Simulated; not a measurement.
Zincblende InP was relaxed with r2SCAN, strained in 3 ways (changes of length per length), its atoms relaxed again with r2SCAN, and run with HSE06 in a plane-wave code. No spin polarisation and no zero-point or thermal motion.

Uniaxial +3.62 % along x, other directions held. Input:
```yaml
crystal:
  lattice:
    - [0.0, 2.953787637, 2.953787637]
    - [3.0607147495, 0.0, 2.953787637]
    - [3.0607147495, 2.953787637, 0.0]
  atoms:
    - { symbol: In, position: [0.0, 0.0, 0.0] }
    - { symbol: P, position: [0.25, 0.25, 0.25] }
kpoints:
  mp_grid: { grid: [6, 6, 6] }
  band_path:
    path:
      - [0.0, 0.0, 0.0]
      - [-0.5, -0.5, 0.0]
      - [-0.375, -0.375, 0.25]
      - [-0.375, 0.0, 0.375]
      - [0.0, 0.0, 0.5]
      - [-0.5, -0.25, 0.25]
    npoints: 1
hamiltonian:
  xc: hse06
scf:
  occupations: { method: fixed }
  n_extra_bands: 4
output:
  forces: true
  stress: true
  eigenvalues: true
```

Main results, then levels in eV from the Fermi energy at the points of the path (names of the unstrained zone, bands numbered from 0):
```
Crystal: 2 atoms, lattice volume = 53.409 Å³
Basis set: ecut = 420 eV, 1031 PW (Γ)
Symmetry: 8 space group operations
Space group: I-4m2 (ITA 119)
k-points: 30 of 216 (time reversal used)
Free energy (F): -6358.482927 eV
Fermi energy:    5.919423 eV
--- Forces (eV/Å), atoms counted from 1 ---
  atom   1  In      0.00000      0.00000      0.00000
  atom   2  P       0.00000      0.00000      0.00000
--- Stress (GPa, compression-positive) ---
       -3.698776       0.000000       0.000000
        0.000000      -1.882220       0.000000
        0.000000       0.000000      -1.882220
  P = ⅓ Tr σ = -2.4877 GPa (-24.877 kbar)
```
```tsv
point	band_5	band_6	band_7	band_8	band_9	band_10	band_11
Γ	-12.382	-0.180	0.000	0.000	1.070	4.825	4.825
X	-10.028	-5.957	-2.468	-2.446	2.336	2.809	10.040
U	-10.067	-5.828	-3.361	-2.070	2.919	4.985	8.172
K	-10.067	-5.828	-3.361	-2.070	2.919	4.985	8.172
L	-10.709	-5.978	-1.152	-0.910	2.009	5.466	5.695
W	-9.974	-5.809	-3.038	-2.934	4.812	4.875	5.962
```

The HSE06 gap is direct at Γ: 1.07 eV. The mean pressure at these positions is -2.5 GPa, compression counted positive. The stress of a hybrid is loosely converged here.

Problem. Epitaxial +2.66 % in the plane normal to [111], free normal strain -1.51 % gives these blocks instead:
```yaml
crystal:
  lattice:
    - [-0.0820264338, 2.9503319544, 2.9503319544]
    - [2.9503319544, -0.0820264338, 2.9503319544]
    - [2.9503319544, 2.9503319544, -0.0820264338]
  atoms:
    - { symbol: In, position: [-0.0021462522, -0.0021462522, -0.0021462522] }
    - { symbol: P, position: [0.2521462522, 0.2521462522, 0.2521462522] }
```
What comes out?

Solution.
```
Crystal: 2 atoms, lattice volume = 53.504 Å³
Basis set: ecut = 420 eV, 1019 PW (Γ)
Symmetry: 6 space group operations
Space group: R3m (ITA 160)
k-points: 32 of 216 (time reversal used)
Free energy (F): -6358.471438 eV
Fermi energy:    5.977175 eV
--- Forces (eV/Å), atoms counted from 1 ---
  atom   1  In      0.00339      0.00339      0.00339
  atom   2  P     -0.00340    -0.00340    -0.00340
--- Stress (GPa, compression-positive) ---
       -2.565780       1.207411       1.207411
        1.207411      -2.565780       1.207411
        1.207411       1.207411      -2.565780
  P = ⅓ Tr σ = -2.5658 GPa (-25.658 kbar)
```
```tsv
point	band_5	band_6	band_7	band_8	band_9	band_10	band_11
Γ	-12.449	-0.210	-0.210	0.000	0.956	4.617	4.617
X	-10.140	-6.100	-2.598	-2.320	2.242	2.915	9.661
U	-10.130	-5.928	-3.389	-2.193	2.730	5.241	8.070
K	-10.190	-5.954	-3.477	-1.947	3.118	4.743	7.973
L	-10.828	-6.075	-1.118	-0.981	2.053	5.494	5.629
W	-10.078	-5.931	-3.114	-2.990	4.721	5.072	6.194
```
With HSE06 the gap is 0.96 eV and direct, at Γ. With the atoms held, the mean pressure is -2.6 GPa (compression positive). The stress of a hybrid is loosely converged here.

Problem. Epitaxial +0.86 % in the xy plane, free normal strain -0.97 % gives these blocks instead:
```yaml
crystal:
  lattice:
    - [0.0, 2.9791902107, 2.9250818287]
    - [2.9791902107, 0.0, 2.9250818287]
    - [2.9791902107, 2.9791902107, 0.0]
  atoms:
    - { symbol: In, position: [0.0, 0.0, 0.0] }
    - { symbol: P, position: [0.25, 0.25, 0.25] }
```
What comes out?

Solution.
```
Crystal: 2 atoms, lattice volume = 51.924 Å³
Basis set: ecut = 420 eV, 973 PW (Γ)
Symmetry: 8 space group operations
Space group: I-4m2 (ITA 119)
k-points: 30 of 216 (time reversal used)
Free energy (F): -6358.503170 eV
Fermi energy:    6.253627 eV
--- Forces (eV/Å), atoms counted from 1 ---
  atom   1  In      0.00000      0.00000      0.00000
  atom   2  P       0.00000      0.00000      0.00000
--- Stress (GPa, compression-positive) ---
       -0.995422       0.000000       0.000000
        0.000000      -0.995422       0.000000
        0.000000       0.000000      -0.157167
  P = ⅓ Tr σ = -0.7160 GPa (-7.160 kbar)
```
```tsv
point	band_5	band_6	band_7	band_8	band_9	band_10	band_11
Γ	-12.574	-0.087	-0.087	0.000	1.252	4.833	4.861
X	-10.090	-6.077	-2.559	-2.559	2.292	2.814	10.256
U	-10.129	-5.944	-3.497	-2.156	2.911	5.047	8.413
K	-10.162	-6.017	-3.504	-2.047	3.048	5.206	8.323
L	-10.808	-6.130	-1.134	-1.010	2.107	5.515	5.656
W	-10.054	-5.967	-3.151	-3.062	4.929	5.147	6.278
```
HSE06 gives a direct gap of 1.25 eV at Γ. With the atoms held, the mean pressure is -0.7 GPa (compression positive). (The program warns that its thresholds are loose for a hybrid's stress.)

Spin-orbit coupling is left out, which matters wherever the heavy atoms make up the band edges.

The meshes of the hybrids are coarse, so their gaps aren't converged to the digits shown.

Cost: 3 timed runs behind this (HSE06 single point; inputs of 2 atoms) needed 39 to 43 s of wall time each, on 4 threads (processor not recorded). The program was a development build.
